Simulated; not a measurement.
Theory: DFT PBE, scalar-relativistic, plane waves, PAW. Settings: cutoff 420 eV, Γ-centred meshes spaced at most about 0.3 Å⁻¹, and about 0.25 Å⁻¹ or finer for metals (2π included), Gaussian smearing. No spin polarisation in the final relaxations.

All energies are static (0 K, no zero-point motion).

Two relaxed structures of PIr:

A.

```
P Ir
1.0
     0.00000    2.46447    2.46447
     2.46447    0.00000    2.46447
     2.46447    2.46447    0.00000
P Ir
1 1
Direct
  0.50000 0.50000 0.50000
  0.00000 0.00000 0.00000
```

B.

```
P Ir
1.0
     3.52747    0.00000    0.00000
    -1.76373    3.05488    0.00000
     0.00000    0.00000    2.79675
P Ir
1 1
Cartesian
  0.0000 0.0000 0.0000
  0.0000 2.0366 1.3984
```

Task: Which form is favoured at zero pressure, and by what margin per atom?

Result: B is lower, by 120 meV/atom. A has the rock salt type, space group Fm-3m (No. 225), 15.0 Å³/atom and no gap on its mesh; B has the tungsten carbide type, space group P-6m2 (No. 187), 15.1 Å³/atom and no gap. In A, P is surrounded by 6 Ir at 2.46 Å; Ir has 6 P at 2.46 Å. In B, P has 6 Ir at 2.47 Å and 2 P at 2.80 Å; around Ir lie 6 P at 2.47 Å and 2 Ir at 2.80 Å. Both come from invented guesses. A third cell relaxed alike, in F-43m, lies 0.38 eV/atom below the lower of the two.

These runs have no spin–orbit coupling, which can matter for Ir. Cells relaxed within their symmetry can be saddle points.

Time and hardware: 3 of the runs behind this (PBE cell relaxation; inputs of 2 atoms) took 42 s to 1.8 min of wall time each, on one thread of Arm Neoverse N1. Launch command: `dft run input.yaml --threads 1 --pin off --max-ram 2560MiB --backend cpu --events-out ev --progress --plain --runs-dir out`. The hosts were shared, and the program was a development build.
